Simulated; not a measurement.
## zircon-structured CeSiO₄

The computed numbers are results of PBE, scalar-relativistic (no spin polarisation) in a plane-wave PAW code at 420 eV, 6×6×6 k-mesh, Gaussian smearing of 0.05 eV; PAW files: the program's generated set soft_2.

```
CELL_PARAMETERS angstrom
-3.52896 3.52896 3.13531
3.52896 -3.52896 3.13531
3.52896 3.52896 -3.13531
ATOMIC_POSITIONS crystal
Si 0.50000 0.50000 0.00000
Si 0.25000 0.75000 0.50000
Ce 0.75000 0.25000 0.50000
Ce 0.00000 0.00000 0.00000
O 0.15217 0.33068 0.82148
O 0.59783 0.91932 0.67852
O 0.24080 0.91932 0.32148
O 0.50920 0.33068 0.17852
O 0.66932 0.84783 0.17852
O 0.08068 0.75920 0.67852
O 0.08068 0.40217 0.32148
O 0.66932 0.49080 0.82148
```

The start was a prototype's sites filled with these elements; the Crystallography Open Database holds the compound in this structure.

**Question.** Which orbitals make up the states within about 0.6 eV of each band edge?

**Answer.** Valence edge: O 2p 91 %. Conduction edge: Ce 4f 93 %. Shares are among the projected shells; the gap is 1.48 eV.

Density of states (tetrahedra, averaged over 0.5 eV; states/eV per cell of 12 atoms; energy in eV from the Fermi level):

```tsv
E (eV)	DOS
-6.60	3.2
-6.10	3.9
-5.60	0.3
-5.10	5.3
-4.60	9.2
-4.10	7.5
-3.60	6.8
-3.10	8.3
-2.60	12.3
-2.10	12.8
-1.60	16.7
-1.10	8.3
-0.60	0.7
-0.10	0.0
0.40	0.0
0.90	48.5
1.40	7.5
1.90	0.0
2.40	0.0
2.90	0.0
3.40	0.0
3.90	0.0
```

The gap runs from the anion's p states to empty Ce levels; semilocal functionals put empty 4f levels too low, so the gap to them is too small.

Scalar-relativistic only: spin–orbit splittings of the heavy atoms' levels are missing. The relaxed cell is 4 % larger in volume than the cell of this structure in the Crystallography Open Database (12.49 Å³/atom, 2000).

The PBE single point behind this (12 atoms in its input) took 34 s of wall time on 4 threads of Arm Neoverse V1, with a peak memory of 0.96 GiB. Command: `dft run input.yaml --threads 4 --pin off --max-ram 8192MiB --backend cpu --events-out ev --progress --plain --runs-dir out`. The host was shared, so the time is rough. The program was a development build.
